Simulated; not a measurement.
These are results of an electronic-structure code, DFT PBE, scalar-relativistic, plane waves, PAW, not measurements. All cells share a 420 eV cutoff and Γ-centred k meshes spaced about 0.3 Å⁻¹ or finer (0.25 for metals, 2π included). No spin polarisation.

A search over trial structures of Ta₅AlB₂ gave this relaxed cell.

Space group I4/mmm (No. 139). a = 4.337 Å, b = 4.337 Å, c = 12.557 Å, α = 90.00°, β = 90.00°, γ = 90.00°
```csv
atom,site,symmetry,x,y,z
Ta,8g,2mm.,0.0000,0.5000,0.1470
Ta,2a,4/mmm,0.0000,0.0000,0.0000
Al,2b,4/mmm,0.5000,0.5000,0.0000
B,4e,4mm,0.0000,0.0000,0.2379
```

Problem. Does it survive phonon and random-displacement tests?

Solution. As far as tested, yes. The phonons on a 2×2×2 q mesh of the computed 8-atom cell show no imaginary mode. (Phonon run: 10×10×10 k mesh, Gaussian smearing of 0.10 eV.) After random moves of the atoms it relaxes back. The optical modes at Γ run from 78 to 486 cm⁻¹, and the highest mode on the mesh lies at 522 cm⁻¹. Ta on a site of symmetry 2mm has 2 B at 2.45 Å, 1 Ta at 2.59 Å, 2 B at 2.61 Å, 2 Al at 2.85 Å, 2 Ta at 2.85 Å, 4 Ta at 3.07 Å and 1 Ta at 3.69 Å; Ta on a site of symmetry 4/mmm has 8 Ta at 2.85 Å, 2 B at 2.99 Å and 4 Al at 3.07 Å; Al is surrounded by 8 Ta at 2.85 Å, 4 Ta at 3.07 Å and 2 B at 3.29 Å; B is surrounded by 4 Ta at 2.45 Å, 4 Ta at 2.61 Å, 1 Ta at 2.99 Å, 4 B at 3.08 Å and 1 Al at 3.29 Å. The phonon run warned that its eigensolver hadn't fully converged.

These runs have no spin–orbit coupling, which can matter for Ta. Phonons of metals hang on the k mesh and the smearing.

Wall times, where recorded: PBE cell relaxation (8 atoms), 1.7 min on one thread; PBE phonon run, 23 min on 3 threads. They ran on Intel Xeon 6975P-C (Granite Rapids). Launch command of the longer: `dft run input.yaml --threads 3 --pin off --max-ram 7680MiB --backend cpu --events-out ev --progress --plain --runs-dir out`. Each time covers all that its run computed. The hosts were shared with other jobs. The program was a development build.
